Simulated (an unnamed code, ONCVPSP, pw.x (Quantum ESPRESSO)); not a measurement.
In (Z = 49) (fcc): variants of one ONCV potential in the solid

- Element: indium
- Generator: ONCVPSP 4.0.1.1 (patched build)
- Type: optimised norm-conserving Vanderbilt (ONCV)
- Functional: PBE
- Relativity: scalar-relativistic
- Frozen core: [Kr] 4d10
- Valence charge: 3
- Reference configuration: 5s2 5p1
- Partial waves: 5s: rc 1.75 bohr, ncon 3, nbas 7, qcut 3 1/bohr, local; 5p: rc 3.00 bohr, ncon 4, nbas 7, qcut 2.4 1/bohr, 3 projectors, debl 2.8 Ha; d scattering state at 0.27 Ha: rc 2.50 bohr, ncon 4, nbas 7, qcut 4.2 1/bohr, 2 projectors, debl 3 Ha
- Local potential: the s channel
- Core correction: Teter function fitted to the true core (icmod 2), fcfact 0.45

Crystal test: fcc In in pw.x 7.5, no spin, 12³ k-points, Fermi–Dirac smearing 0.01 Ry, cutoffs set for each file from its atomic test. The reference is all-electron LAPW (unnamed code) with the same functional, mesh and smearing; V0 and B0 come from Birch–Murnaghan fits to the pressures at five volumes. Errors are pseudo minus all-electron; Δ is the rms difference of the E(V) curves that follow from these fits, minima aligned, over ±6 % about the mean V0. Mesh and smearing are coarse, so the numbers serve the comparison and aren't converged zero-temperature values; the lattice is a test structure that the element need not adopt.

All-electron: a0 = 4.791 Å (V0 = 27.50 Å³/atom), B0 = 34.9 GPa.

Base: This is a poor potential for the solid.

2 further variants are left out: they gave no file fit for a test, a broken result, the same result as the base, or pressures whose basis-set error rivals the error shown.

A dash in a converged row means that the minimum lies outside the volumes sampled.

```
      change  cutoffs (Ry)       pw.x  mean pressure error (GPa)
        base        50/200  converged                      -3.16
 d: debl 2.4        50/200  converged                      -3.34
d: debl 3.65        50/200  converged                      -3.13
```

Problem. Give the row for: d: debl 1.1.

Solution. pw.x: failed after 4 of 5 volumes (electrons: charge is wrong).

Time and hardware: 4 of the runs behind this (ONCVPSP) took 5.9 s of wall time each, on one thread of Arm Neoverse N1. Launch command: `oncvpsp.x < In.dat > In.out`. The hosts were shared, so the times are rough.
